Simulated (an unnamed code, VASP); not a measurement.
# Two plane-wave programs on Mn

File INCAR:

```
SYSTEM = Mn
ALGO = Normal
EDIFF = 1E-6
ENCUT = 520
GGA = PE
ISIF = 2
ISMEAR = -5
LASPH = .TRUE.
LCHARG = .FALSE.
LDAU = .TRUE.
LDAUJ = 0
LDAUL = 2
LDAUPRINT = 1
LDAUTYPE = 2
LDAUU = 5
LMAXMIX = 4
LREAL = .FALSE.
LWAVE = .FALSE.
NBANDS = 20
NELM = 150
PREC = Accurate
SIGMA = 0.1
```

KPOINTS

```
k-points
0
G
  8 8 4
  0 0 0
```

File POSCAR:

```
Mn
1.0
    1.2314460000      2.1329270000      0.0000000000
   -1.2314460000      2.1329270000      0.0000000000
    0.0000000000      0.0000000000      4.6447100000
Mn
2
Direct
    0.3333300000      0.3333400000      0.2500000000
    0.6666600000      0.6666700000      0.7500000000
```

Input for the unnamed code:

```yaml
crystal:
  lattice:
    - [1.231446, 2.132927, 0.0]
    - [-1.231446, 2.132927, 0.0]
    - [0.0, 0.0, 4.64471]
  atoms:
    - { symbol: Mn, position: [0.33333, 0.33334, 0.25] }
    - { symbol: Mn, position: [0.66666, 0.66667, 0.75] }
  symmetry: { tolerance: 0.0003 }
kpoints:
  mp_grid: { grid: [8, 8, 4], shift: [0, 0, 0] }
magnetization:
  spin_polarized: false
scf:
  occupations: { method: tetrahedron }
hamiltonian:
  pseudopotentials: { kind: paw }
  xc: pbe
  hubbard: { sites: [{ species: Mn, l: d, u_eff: 5.0 }], double_counting: fll }
basis:
  ecutwfc: 420
  xc_grid: 4
output:
  forces: true
  stress: true
  eigenvalues: true
```

The cell was built by a generator and needn't be a form met in nature.

Alike in both runs: task single point; functional PBE; k mesh 8 × 8 × 4; occupations tetrahedron; no spin polarisation; Hubbard terms Mn d U = 5.0 eV.

|  | VASP | unnamed code |
| --- | --- | --- |
| version | VASP 6.6.1 | unnamed code |
| potentials or method | VASP PAW PBE potentials, release 64 (Mn_pv) | PAW plane waves |
| plane-wave cutoff (eV) | 520 | 420 |
| valence electrons in the cell | 26 | 30 |

```csv
,VASP,unnamed code,unnamed code less VASP
gap on the k mesh at the Fermi level (eV),none,none,-
pressure (GPa),-8.7,-1.6,+7.08
largest component of the traceless stress (GPa),2.75,4.28,+1.526
```

The programs project onto different local orbitals, so the same U acts differently. A gap of «none» marks a metal or a gap that the smearing closes. The two sets of potentials don't hold the same shells in valence. The unnamed code warned: «band_table_not_solved_further».

Caveats: the k mesh is coarse (spacing up to 0.37 Å⁻¹), so the values aren't converged; the run has no spin polarisation; U without spin polarisation on a metal has little footing; the U is typed as a test and isn't derived for this compound; tetrahedron occupations give inexact forces and stress in metals. Spin polarisation is off, so any magnetic state and its effect on volume and gap are missing.

Time and hardware:

- unnamed code: 1.8 s of wall time on 1 thread of an Arm Neoverse V2, started by `dft run input.yaml --threads 1 --pin off --max-ram 2560MiB --backend cpu --events-out ev --progress --plain --runs-dir out`.

Each run was timed once on a shared host, so it is rough. A time includes anything else that the run computed. The unnamed code was a development build.
